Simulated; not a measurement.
Structure: PbTe (GeS-type puckered monolayer) (it has left that coordination), at its r2SCAN minimum. In-plane lattice: a = 4.636 Å, b = 4.634 Å, γ = 90.0°; thickness between the outer nuclei 3.26 Å. Around Pb lie 5 Te at 3.00–3.29 Å; around Te lie 5 Pb at 3.00–3.29 Å.

```yaml
crystal:
  lattice:
    - [4.63556, 0.00000, 0.00000]
    - [0.00000, 4.63400, 0.00000]
    - [0.00000, 0.00000, 29.54291]
  atoms:
    - { symbol: Pb, position: [0.05017, 0.00000, 0.36793] }
    - { symbol: Te, position: [0.54983, 0.50000, 0.37680] }
    - { symbol: Pb, position: [0.55017, 0.50000, 0.27520] }
    - { symbol: Te, position: [0.04983, 0.00000, 0.26634] }
```
Two periodic directions, a and b.

3 runs of the program on this cell differ in the functional (and in the settings that go with it). Levels are in eV from each run's valence top; v1 is the last filled band, c1 the first empty one.

Run A, mean stress 0.0 N/m (compression positive):
```tsv
point	v5	v3	v1	c1	c2	c3
Γ	-2.46	-1.42	-0.72	2.19	4.14	4.47
X	-1.94	-0.87	-0.25	1.72	1.72	1.88
S	-4.07	-2.87	-1.53	3.41	3.41	4.41
Y	-1.94	-0.88	-0.26	1.72	1.72	1.88
```

Run B, mean stress -2.0 N/m (compression positive):
```tsv
point	v5	v3	v1	c1	c2	c3
Γ	-2.32	-1.30	-0.61	1.87	3.79	4.13
X	-1.81	-0.75	-0.29	1.35	1.35	1.64
S	-3.92	-2.74	-1.40	3.08	3.08	4.05
Y	-1.81	-0.75	-0.29	1.35	1.35	1.64
```

Run C, mean stress -0.2 N/m (compression positive):
```tsv
point	v5	v3	v1	c1	c2	c3
Γ	-2.64	-1.52	-0.78	2.44	4.24	4.41
X	-2.09	-0.95	-0.27	1.87	1.87	2.12
S	-4.41	-3.10	-1.63	3.74	3.74	4.58
Y	-2.09	-0.96	-0.28	1.87	1.87	2.12
```

Task: Match the runs to LDA, r2SCAN, HSE06.

Result: A is r2SCAN, B is LDA, C is HSE06. In order of the gap: LDA 1.17, r2SCAN 1.55, HSE06 1.70 eV.

Note: simulated data, non-magnetic, for a generated structure that need not be the stable one.

Spin-orbit coupling is left out; in compounds of Pb, Bi, Tl or Hg it can lower a gap by up to about 1 eV, split its edges or invert the bands.

The stress of a hybrid is loosely converged in these runs.

The meshes of the hybrids are coarse, so their gaps aren't converged to the digits shown.

Timing: 6 timed runs behind this (inputs of 4 atoms) needed 40 s to 1.7 min of wall time each (median 73 s), on one thread of AMD EPYC 7R13 (Zen 3), plus one NVIDIA H100 GPU for 3 of the runs. For example: LDA single point, 46 s on one thread; r2SCAN relaxation, 77 s on one NVIDIA H100 GPU, with one thread; r2SCAN single point, 98 s on one thread; HSE06 single point, 1.7 min on one NVIDIA H100 GPU, with one thread. Each time covers all that its run computed. The hosts were shared with other jobs. The program was a development build.
